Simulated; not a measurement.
## Ti₂SnS: rattling a relaxed structure

The structure comes from a generated guess, relaxed at this level; another structure or a mixture of phases may lie lower.

These are results of DFT PBE, scalar-relativistic, plane waves, PAW, not measurements. Cutoff 420 eV; k points 12×12×4 on the computed 8-atom cell (Γ-centred); Gaussian smearing, width 0.10 eV; no spin polarisation.

The cell below (8 atoms, space group P6_3/mmc (No. 194)) is relaxed within its symmetry.

```yaml
crystal:
  lattice:
    - [3.51487, 0.00000, 0.00000]
    - [-1.75743, 3.04396, 0.00000]
    - [0.00000, 0.00000, 13.35480]
  atoms:
    - { symbol: Ti, position: [0.66667, 0.33333, 0.90642] }
    - { symbol: Ti, position: [0.33333, 0.66667, 0.09358] }
    - { symbol: Ti, position: [0.33333, 0.66667, 0.40642] }
    - { symbol: Ti, position: [0.66667, 0.33333, 0.59358] }
    - { symbol: Sn, position: [0.66667, 0.33333, 0.25000] }
    - { symbol: Sn, position: [0.33333, 0.66667, 0.75000] }
    - { symbol: S, position: [0.00000, 0.00000, 0.00000] }
    - { symbol: S, position: [0.00000, 0.00000, 0.50000] }
```

For the test it was strained at random (σ = 1.5 % a component), the atoms were moved at random (σ = 0.10 Å), and all was relaxed again on a coarse 6×6×2 mesh (in the run’s order of axes) with 0.20 eV smearing, with no symmetry imposed.

Task: Does it come back?

Result: It returns, within 1 meV/atom of the unmoved cell on that mesh and with the same symmetry when read at 0.1 Å. No instability shows in this cell; modes of other wave vectors, which need another repeat, aren't tested.

Wall times with 8 atoms in the input, where recorded: PBE single point, 1.8 s; PBE cell relaxation (2 runs), 15 to 40 s each. They ran on 4 threads of Intel Xeon Platinum 8375C (Ice Lake). Launch command: `dft run input.yaml --threads 4 --pin off --max-ram 8192MiB --backend cpu --events-out ev --progress --plain --runs-dir out`. This isn't a like-for-like benchmark. The hosts were shared, so the times are rough. The program was a development build.
